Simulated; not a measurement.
Computed with an electronic-structure code, DFT PBE, scalar-relativistic, plane waves, PAW. All cells share a 420 eV cutoff and Γ-centred k meshes spaced at most about 0.3 Å⁻¹ (about 0.25 or finer for metals, 2π included). No spin polarisation.

Temperature and zero-point effects are left out.

Problem. Which of these relaxed structures of Ca4Au is the lowest in energy?
A.

```cif
data_structure
_symmetry_space_group_name_H-M 'Im-3m'
_symmetry_Int_Tables_number 229
_cell_length_a 7.1763
_cell_length_b 7.1763
_cell_length_c 7.1763
_cell_angle_alpha 90.000
_cell_angle_beta 90.000
_cell_angle_gamma 90.000
_cell_volume 369.57
loop_
_atom_site_label
_atom_site_type_symbol
_atom_site_symmetry_multiplicity
_atom_site_Wyckoff_symbol
_atom_site_fract_x
_atom_site_fract_y
_atom_site_fract_z
_atom_site_occupancy
Ca1 Ca 8 c 0.25000 0.25000 0.75000 1
Au1 Au 2 a 0.00000 0.00000 0.00000 1
```

B.

```cif
data_structure
_symmetry_space_group_name_H-M 'Immm'
_symmetry_Int_Tables_number 71
_cell_length_a 3.6821
_cell_length_b 7.1712
_cell_length_c 13.8730
_cell_angle_alpha 90.000
_cell_angle_beta 90.000
_cell_angle_gamma 90.000
_cell_volume 366.31
loop_
_atom_site_label
_atom_site_type_symbol
_atom_site_symmetry_multiplicity
_atom_site_Wyckoff_symbol
_atom_site_fract_x
_atom_site_fract_y
_atom_site_fract_z
_atom_site_occupancy
Ca1 Ca 8 l 0.50000 0.24372 0.87127 1
Au1 Au 2 a 0.00000 0.00000 0.00000 1
```

C.

```cif
data_structure
_symmetry_space_group_name_H-M 'P-43m'
_symmetry_Int_Tables_number 215
_cell_length_a 5.9319
_cell_length_b 5.9319
_cell_length_c 5.9319
_cell_angle_alpha 90.000
_cell_angle_beta 90.000
_cell_angle_gamma 90.000
_cell_volume 208.73
loop_
_atom_site_label
_atom_site_type_symbol
_atom_site_symmetry_multiplicity
_atom_site_Wyckoff_symbol
_atom_site_fract_x
_atom_site_fract_y
_atom_site_fract_z
_atom_site_occupancy
Ca1 Ca 4 e 0.72808 0.72808 0.72808 1
Au1 Au 1 a 0.00000 0.00000 0.00000 1
```

D.

```cif
data_structure
_symmetry_space_group_name_H-M 'Pm-3m'
_symmetry_Int_Tables_number 221
_cell_length_a 5.8038
_cell_length_b 5.8038
_cell_length_c 5.8038
_cell_angle_alpha 90.000
_cell_angle_beta 90.000
_cell_angle_gamma 90.000
_cell_volume 195.50
loop_
_atom_site_label
_atom_site_type_symbol
_atom_site_symmetry_multiplicity
_atom_site_Wyckoff_symbol
_atom_site_fract_x
_atom_site_fract_y
_atom_site_fract_z
_atom_site_occupancy
Ca1 Ca 3 c 0.00000 0.50000 0.50000 1
Ca2 Ca 1 a 0.00000 0.00000 0.00000 1
Au1 Au 1 b 0.50000 0.50000 0.50000 1
```

Solution. D. The next of these, B, lies 99 meV/atom higher. Forms: D Pm-3m; B Immm; A Im-3m; C P-43m. Counting all near atoms (those within 1.25 times the shortest distance at each site; a plus sign parts nearer from farther groups; a slash parts the counts of unlike sites): D has Ca 2/12+8, Au 6; B has Ca 2+7, Au 8+2; A has Ca 2+6, Au 8; C has Ca 1, Au 4. All come from invented guesses.

These runs have no spin–orbit coupling, which can matter for Au. Cells relaxed within their symmetry can be saddle points. Some structure types and database cells were kept out of the candidates from the start, so a known form may be missing.
